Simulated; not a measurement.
## Formation energy of zincblende-structured TiTe

Level of theory: DFT, PBE, scalar-relativistic, collinear spin; plane waves to 420 eV with PAW datasets, Γ-centred 10×10×10 mesh, 0.05 eV Gaussian smearing; PAW files: the program's generated set soft_2.

This is a trial structure; measured cells of the compound in the Crystallography Open Database are in space group P63/mmc.

Symmetry: F-43m, No. 216, cubic system. Conventional cell: a = 6.379 Å, b = 6.379 Å, c = 6.379 Å, α = 90.00°, β = 90.00°, γ = 90.00°. Around Ti (site symmetry -43m) lie 4 Te at 2.76 Å. Te (site symmetry -43m) is surrounded by 4 Ti at 2.76 Å. (Shells end 15 % past the nearest neighbour.)

The elements were computed in their standard states with the same datasets, cutoff and functional. The compound's run is ferromagnetic, with site spin moments Ti 1.54; Te -0.06 μB. Total energies depend on the potentials used, so only differences within one code and one set of settings carry meaning.

Energy of the relaxed cell (2 atoms, smearing extrapolated to zero): -9479.927 eV. Elements, in eV/atom: Ti -2499.667, Te -6979.958.

What is the formation energy?

[-9479.927 − (1 × -2499.667 + 1 × -6979.958)] / 2 = -0.15 eV/atom, or -15 kJ per mole of atoms.

The value is for 0 K, without zero-point energy. A negative value shows stability against the elements alone, not against other compounds or structures.

These numbers lack spin–orbit coupling. Site moments are of spin, integrated over atomic spheres. The moments were started parallel, and the real magnetic order may be another.

Cost: the run behind this (2 atoms in its input, 2 SCF iterations) needed 39 s of wall time on 2 threads of Arm Neoverse V1, with a peak memory of 0.49 GiB. Launch command: `dft run input.yaml --threads 2 --pin off --max-ram 2662MiB --backend cpu --events-out ev --progress --plain --runs-dir out`. The host was shared, and the program was a development build.
